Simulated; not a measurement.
Method: DFT PBE, scalar-relativistic, plane waves, PAW. Several structures of NaEuC4 were relaxed, and the powder pattern of one of them was computed from 10° to 70° in 2θ (λ = 1.5406 Å; lines under 1 % are left out).

Cu Kα1 powder pattern (kinematic, no thermal factors).
```json
{"2θ (°)": "17.64", "relative intensity": "100"}
{"2θ (°)": "17.74", "relative intensity": "90"}
{"2θ (°)": "21.61", "relative intensity": "41"}
{"2θ (°)": "28.10", "relative intensity": "45"}
{"2θ (°)": "30.74", "relative intensity": "37"}
{"2θ (°)": "30.93", "relative intensity": "27"}
{"2θ (°)": "35.66", "relative intensity": "48"}
{"2θ (°)": "35.72", "relative intensity": "50"}
{"2θ (°)": "35.93", "relative intensity": "14"}
{"2θ (°)": "42.31", "relative intensity": "16"}
{"2θ (°)": "44.03", "relative intensity": "11"}
{"2θ (°)": "44.17", "relative intensity": "26"}
{"2θ (°)": "47.79", "relative intensity": "6"}
{"2θ (°)": "47.83", "relative intensity": "18"}
{"2θ (°)": "48.00", "relative intensity": "21"}
{"2θ (°)": "48.12", "relative intensity": "8"}
{"2θ (°)": "49.56", "relative intensity": "14"}
{"2θ (°)": "53.05", "relative intensity": "22"}
{"2θ (°)": "54.78", "relative intensity": "4"}
{"2θ (°)": "55.12", "relative intensity": "4"}
{"2θ (°)": "57.90", "relative intensity": "8"}
{"2θ (°)": "58.09", "relative intensity": "10"}
{"2θ (°)": "58.20", "relative intensity": "11"}
{"2θ (°)": "59.89", "relative intensity": "6"}
{"2θ (°)": "62.72", "relative intensity": "13"}
{"2θ (°)": "64.03", "relative intensity": "3"}
{"2θ (°)": "64.14", "relative intensity": "6"}
{"2θ (°)": "64.45", "relative intensity": "8"}
{"2θ (°)": "66.99", "relative intensity": "9"}
{"2θ (°)": "67.03", "relative intensity": "6"}
{"2θ (°)": "67.26", "relative intensity": "2"}
{"2θ (°)": "67.53", "relative intensity": "3"}
{"2θ (°)": "68.43", "relative intensity": "3"}
```

Question: Which structure gives it?
1.

Space group P6/mmm (No. 191). a = 2.695 Å, b = 2.695 Å, c = 10.714 Å, α = 90.00°, β = 90.00°, γ = 120.00°
```tsv
atom	site	symmetry	x	y	z
Na	1a	6/mmm	0.0000	0.0000	0.0000
Eu	1b	6/mmm	0.0000	0.0000	0.5000
C	4h	3m.	0.3333	0.6667	0.7141
```

2.

Space group P4/mmm (No. 123). a = 3.958 Å, b = 3.958 Å, c = 6.313 Å, α = 90.00°, β = 90.00°, γ = 90.00°
```tsv
atom	site	symmetry	x	y	z
Na	1d	4/mmm	0.5000	0.5000	0.5000
Eu	1a	4/mmm	0.0000	0.0000	0.0000
C	2g	4mm	0.0000	0.0000	0.5999
C	2h	4mm	0.5000	0.5000	0.1001
```

3.

Space group I4/mmm (No. 139). a = 5.812 Å, b = 5.812 Å, c = 9.989 Å, α = 90.00°, β = 90.00°, γ = 90.00°
| atom | site | symmetry | x | y | z |
| --- | --- | --- | --- | --- | --- |
| Na | 2a | 4/mmm | 0.0000 | 0.0000 | 0.0000 |
| Eu | 2b | 4/mmm | 0.5000 | 0.5000 | 0.0000 |
| C | 8i | m2m. | 0.6080 | 0.0000 | 0.0000 |

Answer: 3. Its strongest line, at 2θ = 17.64°, has d = λ/(2 sin θ) = 5.023 Å and is the (1 0 1) reflection of the conventional I4/mmm cell with a = 5.812 Å, c = 9.989 Å. The others have their strongest lines at 42.2° (1); 26.6° (2).

The cells needn't be stable.
